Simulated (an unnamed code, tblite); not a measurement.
# WSe₂ with GFN2-xTB from a Python script

These are simulated results from tblite 0.8.0, not measurements. The cell was built from a prototype and was relaxed with r2SCAN+rVV10 in plane waves (unnamed code). It may be hypothetical. It is a pair of stacked sheets, repeated along a and b, with vacuum along c. All runs are without spin polarisation.

The sheet's in-plane cell has a = 3.298 Å, b = 3.298 Å (γ = 120.0°), and its outermost atoms lie 10.53 Å apart along the normal. W is surrounded by 6 Se at 2.53 Å; Se is surrounded by 3 W at 2.53 Å.

tblite solves periodic systems at the zone centre alone, so the script builds a cluster of 3×3×1 conventional cells (54 atoms), which folds in a coarse mesh of k points.

The script, run.py:

```python
import json
from ase import Atoms
from ase.build import make_supercell
from ase.units import Bohr, GPa, Hartree
from tblite.interface import Calculator

atoms = Atoms(['W', 'Se', 'Se', 'W', 'Se', 'Se'],
              cell=[[3.29794688, 0.0, 0.0], [-1.64897344, 2.85610578, 0.0], [0.0, 0.0, 44.81555088]],
              scaled_positions=[[0.333333333, 0.666666667, 0.232114538], [0.666666667, 0.333333333, 0.269286846], [0.666666667, 0.333333333, 0.194961521], [0.333333333, 0.666666667, 0.392668588], [0.666666667, 0.333333333, 0.429821606], [0.666666667, 0.333333333, 0.35549628]],
              pbc=True)
cluster = make_supercell(atoms, [[3, 0, 0], [0, 3, 0], [0, 0, 1]])
calc = Calculator('GFN2-xTB', cluster.numbers, cluster.positions / Bohr, lattice=cluster.cell[:] / Bohr, periodic=cluster.pbc)
calc.set('temperature', 0.02 / Hartree)
calc.set('max-iter', 150)
res = calc.singlepoint()
levels = res.get('orbital-energies') * Hartree
nv = round(res.get('orbital-occupations').sum() / 2)
cells = len(cluster) // len(atoms)
out = {'energy_per_cell': res.get('energy') * Hartree / cells, 'homo': levels[nv - 1], 'lumo': levels[nv],
       'stress': (-res.get('virial') * Hartree / cluster.get_volume() / GPa).tolist(), 'charges': res.get('charges')[:len(atoms)].tolist(), 'electrons': 2 * nv / cells}
json.dump(out, open('results.json', 'w'))
for key, value in out.items():
    print(key, value)
```

Command: `python run.py`.

The log:

```
------------------------------------------------------------
  cycle        total energy    energy error   density error
------------------------------------------------------------
      1     -158.9630899465  -1.5938067E+02   6.6130850E-01
      2     -63.94743438397   9.5015656E+01   3.8975915E+00
      3     -157.1973567688  -9.3249922E+01   3.0848888E-01
      4     -161.6636088222  -4.4662521E+00   1.4771492E-01
      5     -161.8543520770  -1.9074325E-01   1.2436120E-01
      6     -161.5672739208   2.8707816E-01   9.6349033E-02
      7     -162.3432046219  -7.7593070E-01   3.8313681E-02
      8     -162.4028135888  -5.9608967E-02   1.7662976E-02
      9     -162.4027818545   3.1734324E-05   2.3340476E-02
     10     -162.4094089728  -6.6271183E-03   1.4220839E-02
     11     -162.4100709353  -6.6196248E-04   1.1147118E-02
     12     -162.4111822616  -1.1113262E-03   1.0491310E-02
     13     -162.4129227340  -1.7404724E-03   6.8717192E-03
     14     -162.4133872754  -4.6454141E-04   5.8968487E-03
     15     -162.4145305568  -1.1432814E-03   4.7950732E-03
     16     -162.4149198484  -3.8929162E-04   8.1479118E-04
     17     -162.4149076565   1.2191908E-05   1.8524728E-03
     18     -162.4149376387  -2.9982180E-05   5.4873090E-04
     19     -162.4149503337  -1.2694979E-05   1.5321768E-04
     20     -162.4149489351   1.3985525E-06   2.8670377E-04
     21     -162.4149518039  -2.8687407E-06   1.7915561E-04
     22     -162.4149521186  -3.1473374E-07   3.5816774E-05
     23     -162.4149521311  -1.2475567E-08   5.8623439E-05
     24     -162.4149521687  -3.7647766E-08   2.4520316E-05
     25     -162.4149521761  -7.3908097E-09   2.1029683E-05
     26     -162.4149521781  -1.9932713E-09   2.1930690E-05
     27     -162.4149521805  -2.4018902E-09   1.3368491E-05
------------------------------------------------------------

energy_per_cell -491.0595511014519
homo -10.85989961626197
lumo -9.720813955080926
stress [[0.5397110019669565, -3.0495779134279183e-06, 5.741130251210161e-09], [-3.049577913324064e-06, 0.5397061770537073, -2.534601045078512e-09], [5.741130197500147e-09, -2.534601058066024e-09, 0.2185725592973596]]
charges [-0.007114866249266272, -0.016691204737187174, 0.02379290219194429, -0.007063265150622278, 0.02375855739516069, -0.01670784969055912]
electrons 36.0
```

The cycle table is in hartree for the whole cluster, and the lines after it are in eV (the energy for one cell). The printed stress is in GPa and positive in compression, and the pressure is its mean diagonal, here averaged over the vacuum too.

GFN2-xTB gives a gap of 1.14 eV. On the same cell, plane-wave PBE (unnamed code, 12×12×1 k points and the special points) gives a gap of 1.55 eV and r2SCAN a gap of 1.69 eV; on shared hosts these took about 62 and 140 core-seconds on the 6-atom cell. Spin-orbit coupling, left out in all these runs, can cut or reorder the gap by tenths of an eV, up to about 1 eV with Pb or Bi. xTB was fitted to molecules, so gaps, charges and pressures of solids can be far off, and the gap also depends on the size of the cluster.

xTB was fitted mostly to molecules, and a small cluster samples few k points, so gaps, pressures and kinks along a curve can be far from a solid's.

No spin-orbit coupling is included; it can move band edges with weight on the heavy atoms by tenths of an eV.
